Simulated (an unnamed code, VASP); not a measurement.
## One calculation of Cr, two programs

The input INCAR:

```
  PREC = Accurate
  ENCUT = 520
  EDIFF = 1E-6
  ISMEAR = -1
  SIGMA = 0.1
  LREAL = False
  LASPH = True
  NELM = 100
  ALGO = Normal
  ISIF = 2
  LWAVE = False
  LCHARG = True
  GGA = RP
  LELF = True
  LVHAR = True
  NBANDS = 25
```

The input KPOINTS:

```
Automatic mesh
0
Gamma
  10 10 15
```

Contents of POSCAR:

```
Cr
1.0
    4.2620874708      0.0000000000      0.0000000000
   -2.1310437354      3.6910760229      0.0000000000
    0.0000000000      0.0000000000      2.3093744464
Cr
3
Direct
    1.0000000000      0.0000000000      0.0000000000
    0.3333333333      0.6666666667      0.5000000000
    0.6666666667      0.3333333333      0.5000000000
```

Input for the unnamed code:

```yaml
crystal:
  lattice:
    - [4.2620874708, 0.0, 0.0]
    - [-2.1310437354, 3.6910760229, 0.0]
    - [0.0, 0.0, 2.3093744464]
  atoms:
    - { symbol: Cr, position: [1.0, 0.0, 0.0] }
    - { symbol: Cr, position: [0.3333333333, 0.6666666667, 0.5] }
    - { symbol: Cr, position: [0.6666666667, 0.3333333333, 0.5] }
hamiltonian:
  xc: rpbe
  pseudopotentials:
    kind: paw
    paw:
      Cr: "pseudopotentials/Cr.paw"
basis:
  ecutwfc: 420
  fft_grid_basis: typed
kpoints:
  mp_grid: { grid: [10, 10, 15], shift: [0, 0, 0] }
magnetization:
  spin_polarized: false
scf:
  occupations: { method: fermi_dirac, width: 0.1 }
  lower_state_search: "off"
output:
  stress: true
```

Alike in both runs: task single point; functional RPBE; k mesh 10 × 10 × 15; occupations fermi-dirac, width 0.1 eV; no spin polarisation.

|  | VASP | unnamed code |
| --- | --- | --- |
| version | VASP 6.6.1 | unnamed code |
| potentials or method | VASP PAW PBE potentials, release 64 (Cr_pv) | plane waves (420 eV) with PAW, scalar-relativistic |
| plane-wave cutoff (eV) | 520 | 420 |
| valence electrons in the cell | 36 | 42 |

```csv
,VASP,unnamed code,unnamed code less VASP
pressure (GPa),-0.3,0.0,+0.30
largest component of the traceless stress (GPa),0.40,0.43,+0.031
```

The two sets of potentials don't hold the same shells in valence.

Caveats: the PAW data sets were made with another functional, which shifts forces and pressure a little (VASP); the run has no spin polarisation. Spin polarisation is off, so any magnetic state and its effect on volume and gap are missing.

How long it took:

|  | unnamed code | VASP |
| --- | --- | --- |
| wall time | 1.3 s | not given |
| run on | 2 threads | 1 core |
| processor | Intel Xeon 6975P-C (Granite Rapids) | Intel Xeon 6975P-C (Granite Rapids) |
| launch command | not recorded | `mpirun -np 1 vasp_std > vasp.out` |

Each run was timed once on a host shared with other jobs, which can slow it. A time includes anything else that the run computed. The unnamed code was a development build. These times show the scale of the cost.
